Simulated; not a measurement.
An input:

```yaml
crystal:
  lattice:
    - [-2.8994216605, 2.9008009606, 1.5581694818]
    - [2.9008009606, -2.8994216605, 1.5581694818]
    - [2.8985835788, 2.8985835788, -1.5556411493]
  atoms:
    - { symbol: Sn, position: [1.64062e-05, 0.9999835938, 0.0] }
    - { symbol: Sn, position: [0.7499835938, 0.2500164062, 0.5] }
hamiltonian:
  xc: lda
  pseudopotentials:
    kind: paw
    paw:
      Sn: "pseudopotentials/Sn.paw"
basis:
  ecutwfc: 420
  fft_grid_basis: typed
kpoints:
  mp_grid: { grid: [11, 11, 8], shift: [0, 0, 0] }
magnetization:
  spin_polarized: false
scf:
  occupations: { method: fermi_dirac, width: 0.01 }
  lower_state_search: "off"
output:
  stress: true
  write_density: true
  write_potential: true
  elf: true
  volumetric_format: npy
```

and its output:

```
Warning: the record states the generating functional pbe (its physics header spells it `PBE`), which answers neither for hamiltonian.xc's functional nor for the lda family's — results may be inconsistent (PPs are generated against a specific XC)
Engine: dft, x86_64-unknown-linux-gnu
Pseudopotentials: kind: paw
Pseudopotential: Sn, paw, valence charge 14, recommended cutoff 420 eV (normal) 
Functional definition: SPW92
  exchange = slater_x
  correlation = pw_c
Crystal: 2 atoms, lattice volume = 52.406 Å³
Basis set: ecut = 420 eV, 1033 PW (Γ)
Bands: 18, of which v1, the nominal top of the filled ones, is band 14 counted from 1 (13 counted from 0)
Symmetry: 4 space group operations
Space group: C2/c (ITA 15), of the structure as read, at distance tolerance 3.7e-5 Å
k-points: 270 of 968
Non-local potential: Sn, projectors of the file, l = 0: 2, l = 1: 2, l = 2: 2, l = 3: 2
PAW form: soft (Blöchl's): semilocal exchange-correlation on the pseudo side does not see the compensation charge
PAW frozen core: Sn, regenerated for the run's functional, and the local potential with it (the file was generated under x = pbe(κ = 0.804, μ = 0.2195149727645171), c = pbe(β = 0.06672455060314922))
PAW one-centre angular grid: Sn, 590 points (default); XC on 64 Gauss nodes
Initial density: superposition of atomic densities (neutral atoms: chi_scale 0, normalization atom), corrected by the library's trained network
Initial wavefunctions: pseudopotential atomic-orbital guess
Functional: x = slater, c = lda
SCF iter   1: F=—  HF=-11759.083719 eV  |F-HF|=—  |Δ(HF+E_count)|=         —  Δρ=6.82e-3  dr2=1.08e-2  ethr=1.77e-3  ⟨swp⟩=6.1  Hψ=25389  notcnv=0
SCF iter   2: F=—  HF=-11759.077716 eV  |F-HF|=—  |Δ(HF+E_count)|=   6.00e-3  Δρ=3.63e-3  dr2=3.18e-3  ethr=3.85e-5  ⟨swp⟩=2.1  Hψ=8680  notcnv=0  defer=50
SCF iter   3: F=—  HF=-11759.076623 eV  |F-HF|=—  |Δ(HF+E_count)|=   1.09e-3  Δρ=4.91e-4  dr2=1.84e-4  ethr=1.13e-5  ⟨swp⟩=2.0  Hψ=9621  notcnv=0  defer=50
SCF iter   4: F=—  HF=-11759.076578 eV  |F-HF|=—  |Δ(HF+E_count)|=   4.43e-5  Δρ=4.22e-4  dr2=4.63e-5  ethr=6.57e-7  ⟨swp⟩=2.0  Hψ=9622  notcnv=0  defer=50
SCF iter   5: F=—  HF=-11759.076543 eV  |F-HF|=—  |Δ(HF+E_count)|=   3.55e-5  Δρ=5.98e-5  dr2=3.05e-6  ethr=1.65e-7  ⟨swp⟩=2.0  Hψ=8580  notcnv=0  defer=50
SCF iter   6: F=—  HF=-11759.076542 eV  |F-HF|=—  |Δ(HF+E_count)|=   5.06e-7  Δρ=4.50e-5  dr2=1.14e-6  ethr=1.09e-8  ⟨swp⟩=1.0  Hψ=4810  notcnv=0  defer=50
SCF iter   7: F=-11759.076542 eV  HF=-11759.076542 eV  |F-HF|=3.19e-8  |Δ(HF+E_count)|=   5.89e-7  Δρ=7.87e-6  dr2=2.86e-8  ethr=3.57e-10  ⟨swp⟩=7.8  Hψ=32323  notcnv=0
SCF 1 converged in 7 iterations: F = -11759.076542 eV  dr2 = 2.86e-8
SCF converged after 7 iterations
Free energy (F): -11759.076542 eV
Harris-Foulkes:  -11759.076542 eV  (|F-HF|=3.19e-8)
Internal energy: -11759.076296 eV  (E = F + TS)
E sigma→0 (E₀):  -11759.076419 eV
Entropy (-TS):   -0.000246 eV (-0.123 meV/atom)
Fermi energy:    10.914079 eV
--- Per-component energies (eV) ---
  E_band       = -157.881592
  E_kinetic    = 376.958289
  E_local      = -1662.576215  (includes V_loc(G=0)·N_el)
  E_nonlocal   = -56.030421
  E_hartree    = 1045.831504
  E_xc         = -759.012623
  E_vxc        = -198.424661  (∫ρ·V_xc dr)
  E_paw        = -7989.214733  (= ΣΔE_a)
  E_vpaw       = -709.460745  (= ΣTr[D̂ρ^β])
  E_aug_tail   = -0.000001  (compensation charges beyond the density's cutoff)
  E_ewald      = -2715.881892
  E_core_change = 0.849796  (= ΣΔE_core)
  E_smearing   = -0.000246  (= −TS)
  E_closure    = -0.000000  (closes the sum)
  Σ components = -11759.076542   (vs F -11759.076542, Δ=0.00e0)
--- Stress (GPa, compression-positive) ---
        0.033362       0.102916      -0.079970
        0.102916       0.033362      -0.079970
       -0.079970      -0.079970      -0.127728
  P = ⅓ Tr σ = -0.0203 GPa (-0.203 kbar)
--- Band table (eV; the first three rows and the last of 270) ---
  k-point 0: bands = ["-10.6619", "-10.5822", "-10.5243", "-10.5240", "-10.3353", "-10.3352", "-10.3246", "-10.3245", "-10.2364", "-10.1191", "-0.5027", "7.1195", "8.8123", "8.8165", "13.9160", "17.1441", "17.1453", "18.1479"]
  k-point 1: bands = ["-10.6475", "-10.5841", "-10.5317", "-10.5122", "-10.3422", "-10.3287", "-10.3214", "-10.3197", "-10.2448", "-10.1336", "-0.3594", "6.0797", "8.9847", "9.5906", "14.5711", "16.0776", "16.3982", "18.0413"]
  k-point 2: bands = ["-10.6061", "-10.5876", "-10.5495", "-10.4785", "-10.3651", "-10.3167", "-10.3144", "-10.3058", "-10.2675", "-10.1710", "0.0704", "4.5072", "9.4957", "10.5394", "14.4214", "15.0049", "16.3598", "17.6566"]
  k-point 269: bands = ["-10.5930", "-10.5930", "-10.3809", "-10.3809", "-10.3575", "-10.3575", "-10.3284", "-10.3284", "-10.3185", "-10.3185", "3.0985", "3.0985", "6.0353", "6.0353", "16.3423", "16.3423", "20.1865", "20.1865"]
```

Launched by

```sh
dft run input.yaml --threads 2 --pin off --max-ram 5120MiB --backend cpu --events-out ev --progress --plain --runs-dir out
```

On 2 threads of Intel(R) Xeon(R) 6975P-C (Granite Rapids) (shared host) this took about 5.3 s of wall time and 9.9 s of CPU time, with 0.53 GiB at the peak.
